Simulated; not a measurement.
MgCl2 in the CdCl2 structure, relaxed with r2SCAN+rVV10, was run in a plane-wave code under altered settings. All numbers are computed, without spin polarisation but where a row says otherwise.

```
CELL_PARAMETERS angstrom
1.81191 1.04611 5.83818
-1.81191 1.04611 5.83818
0.00000 -2.09222 5.83818
ATOMIC_POSITIONS crystal
Mg 0.00000 0.00000 0.00000
Cl 0.25526 0.25526 0.25526
Cl 0.74474 0.74474 0.74474
```

The base run's other keys:
```yaml
kpoints:
  mp_grid: { grid: [4, 4, 4] }
hamiltonian:
  xc: hse06
scf:
  occupations: { method: fixed }
  n_extra_bands: 4
```

It takes 13 iterations with 1285 plane waves at 420 eV and 13 k points, and leaves a mean stress of +0.90 GPa. The gap over this mesh is 6.970 eV. It ran on 4 threads of Arm Neoverse N1, on a shared host.

Outcomes, with energy and stress as changes against the base:
```tsv
setting	outcome	ΔF (meV/atom)	Δ mean stress (GPa)	gap on the mesh (eV)	iterations	wall time
PBE hybrid, exx coeff 0.2, omega 0.1 1/Å	converged	–	+0.2	6.968	12	12 s
hamiltonian.xc: cam_b3lyp	converged	–	-0.1	9.987	15	15 s
PBE hybrid, exx coeff 0.3, omega 0.2078 1/Å	converged	–	-0.2	7.256	13	12 s
scf.exx.singularity: wigner_seitz	converged	0.0	0.0	6.970	13	12 s
scf.exx.max_outer_iter: 2	converged	0.0	0.0	6.970	14	12 s
scf.occupations: gaussian 0.001	converged	0.0	0.0	6.970	13	12 s
```
A dash marks a value that wasn't obtained or can't be compared. Stress is positive in compression. The base took 13 s.

- PBE hybrid, exx coeff 0.2, omega 0.1 1/Å. That is 20 % exact exchange, screened with ω = 0.1 1/Å, against HSE06's 25 % screened at 0.208 1/Å. The mean stress moves by +0.2 GPa and the gap on the mesh by -0.002 eV (to 6.968). Totals of different functionals aren't comparable. The program warns that on this mesh the truncation of the exchange isn't bounded, so part of the change can be an error of the mesh.
- hamiltonian.xc: cam_b3lyp. The mean stress moves by -0.1 GPa and the gap on the mesh by +3.017 eV (to 9.987). It's another functional on the same cell, so totals aren't comparable.
- PBE hybrid, exx coeff 0.3, omega 0.2078 1/Å. That is 30 % exact exchange, screened with ω = 0.2078 1/Å, against HSE06's 25 % screened at 0.208 1/Å. The mean stress moves by -0.2 GPa and the gap on the mesh by +0.286 eV (to 7.256). Totals of different functionals aren't comparable.

Within 1 meV an atom, 0.1 GPa and 0.005 eV of the base stay: scf.exx.singularity: wigner_seitz; scf.exx.max_outer_iter: 2; scf.occupations: gaussian 0.001.

The program warns that its thresholds are loose for a hybrid's stress.

The meshes of the hybrids are coarse, so their gaps aren't converged to the digits shown.
